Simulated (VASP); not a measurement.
Write the native input for VASP 6.6.1 that does the following.

| Quantity | Value |
| --- | --- |
| Task | single point |
| Functional | PBEsol |
| Potentials or basis | VASP PAW PBE potentials, release 64 (Pt, Te) |
| Cutoff | 520 eV |
| k mesh | 5 × 5 × 5 |
| Occupations | gaussian, width 0.05 eV |
| Spin | collinear spin, ferromagnetic start |
| Starting moments | [0.5, 0.0, 0.0] μB |
| Hubbard terms | Pt d U = 5 eV |
| Further INCAR settings | ALGO = Normal; EDIFF = 1e-06; NBANDS = 22 |

The structure of Te2Pt lies in POSCAR:

```
Te2Pt
1.0
    0.0000000000      3.3494736800      3.3494736800
    3.3494736800      0.0000000000      3.3494736800
    3.3494736800      3.3494736800      0.0000000000
Pt Te
1 2
Direct
    0.0000000000      0.0000000000      0.0000000000
    0.2500000000      0.2500000000      0.2500000000
    0.7500000000      0.7500000000      0.7500000000
```

Measurements of this composition are mostly on another form, of space group No. 164.

One way to write it, as run:

INCAR

```
ALGO     = Normal         # electronic algorithm
EDIFF    = 1E-6           # SCF threshold, eV
ENCUT    = 520            # plane-wave cutoff, eV
GGA      = PS             # functional
ISIF     = 2              # what is computed and relaxed
ISMEAR   = 0              # smearing method
ISPIN    = 2              # spin polarisation
LASPH    = True           # aspherical terms in the spheres
LCHARG   = True           # write CHGCAR
LDAU     = True           # DFT+U
LDAUJ    = 0 0          
LDAUL    = 2 -1           # shell
LDAUPRINT= 1            
LDAUTYPE = 2            
LDAUU    = 5 0            # U, eV
LELF     = True           # ELF
LMAXMIX  = 4              # l up to which the mixer works
LORBIT   = 11             # projections on sites
LREAL    = False          # projectors in reciprocal space
LVHAR    = True         
LWAVE    = False          # write WAVECAR
MAGMOM   = 0.5 0 0        # initial moments
NBANDS   = 22             # bands
NELM     = 100            # most SCF steps
PREC     = Accurate       # precision mode
SIGMA    = 0.05           # smearing width, eV
```

KPOINTS

```
k-points
0
Gamma
  5 5 5
```

Potentials or basis: VASP PAW PBE potentials, release 64 (Pt, Te).

Command:

```console
$ cat potpaw_PBE.64/Pt/POTCAR potpaw_PBE.64/Te/POTCAR > POTCAR
$ mpirun -np 1 vasp_std > vasp.out
```

Results of the run:

- Pressure: -3.0 GPa
- Band gap on the k mesh: none (metal or under the smearing width)
- Net moment: 0.44 μB per cell
- Site moments: Pt +0.17; Te +0.08 μB
- Valence electrons inside the program's atomic spheres: Pt 9.58; Te 3.24

Caveat: the PAW data sets were made with another functional, which shifts forces and pressure a little; the U is typed as a test and isn't derived for this compound.

It took 56 s on 1 thread of Intel(R) Xeon(R) Platinum 8488C (Sapphire Rapids) (shared host), peak memory 0.24 GiB.
